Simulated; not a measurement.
**Which starts lead to the lowest GaCo cell?**

All numbers below come from DFT PBE, scalar-relativistic, plane waves, PAW. The screen uses 420 eV, coarse Γ-centred meshes (up to 0.6 Å⁻¹ on the start cell), Gaussian smearing of 0.2 eV, tolerances of 0.08 eV/Å and 0.8 GPa and 16 steps at most, with the symmetry of each start kept. Magnetic atoms start with parallel moments. Energies are free energies per atom, good to about 0.1 eV/atom between metallic cells, end volumes are rough, and groups of ends are read at 0.1 Å.

The candidates are structure types from databases with the species swapped and random cells on Wyckoff sites, with guessed sizes. Not shown: 3 further candidates, unfinished, in doubt or set aside.

```tsv
#	made from	sites	V start (Å³/atom)
1	random sites (P6/mmm)	Ga 2e; Co 2d	15.5
2	random sites (Pm-3m)	Ga 1b; Co 1a	16.2
3	NdTm cell (P-6m2)	Ga 1a; Co 1d	18.3
4	random sites (Pm-3m)	Ga 3d, 1a; Co 3c, 1b	18.0
5	AlSb cell (F-43m)	Ga 4a; Co 4d	18.2
6	NaIn cell (Fd-3m)	Ga 8a; Co 8b	15.5
7	random sites (P4/mmm)	Ga 1a; Co 1b	15.5
8	TiRe cell (Pm-3m)	Ga 1a; Co 1b	14.0
9	random sites (P6/mmm)	Ga 2d; Co 2e	17.9
10	InAs cell (F-43m)	Ga 4c; Co 4a	16.7
11	GaAs cell (F-43m)	Ga 4d; Co 4a	16.3
12	TiN cell (Fm-3m)	Ga 4a; Co 4b	11.7
13	random sites (P6/mmm)	Ga 1a; Co 1b	15.7
14	random sites (P6_3/mmc)	Ga 2d; Co 2b	14.8
15	CrC cell (P-6m2)	Ga 1b; Co 1e	11.7
16	CrSb cell (P6_3/mmc)	Ga 2c; Co 2a	13.8
17	AgBr cell (F-43m)	Ga 4a; Co 4c	16.1
```

**Question.** Rank the ends, and say which starts fall together.

**Answer.** The lowest end has space group Pm-3m (No. 221) and 12.0 Å³/atom; candidates 2 and 8 both fall into it. The lowest start before relaxing, candidate 8, is one of them.

```csv
#,E start (eV/atom),E end (eV/atom),end group,V end (Å³/atom),finished,same end as
8,0.14,0.00,Pm-3m,12.0,yes,-
2,0.45,0.00,Pm-3m,11.9,yes,8
3,0.74,0.12,P-6m2,12.7,yes,-
15,0.45,0.12,P-6m2,12.7,yes,3
16,0.33,0.32,P6_3/mmc,14.5,yes,-
6,0.52,0.34,Fd-3m,12.7,yes,-
1,0.46,0.40,P6/mmm,16.8,yes,-
12,0.67,0.50,Fm-3m,13.8,yes,-
14,0.89,0.58,P6_3/mmc,16.1,yes,-
13,2.36,0.74,P6/mmm,14.7,yes,-
4,0.86,0.74,Pm-3m,15.1,yes,-
7,1.00,0.81,P4/mmm,15.4,yes,-
9,1.67,0.85,P6/mmm,16.7,yes,-
10,1.17,1.09,F-43m,18.9,yes,-
11,1.21,1.09,F-43m,18.8,yes,10
17,1.22,1.10,F-43m,18.8,yes,10
5,1.11,1.10,F-43m,19.0,yes,10
```

Energies count from the lowest end; groups are read at 0.1 Å. Ends are matched loosely, so a merged end can be a slightly distorted copy, and ends listed apart can be strained forms of one structure.

Other magnetic orders may lie lower. The runs shown took about 10 CPU minutes on Arm Neoverse V1, a shared host. Some types were kept out of the candidates beforehand, so the set may lack a known form.
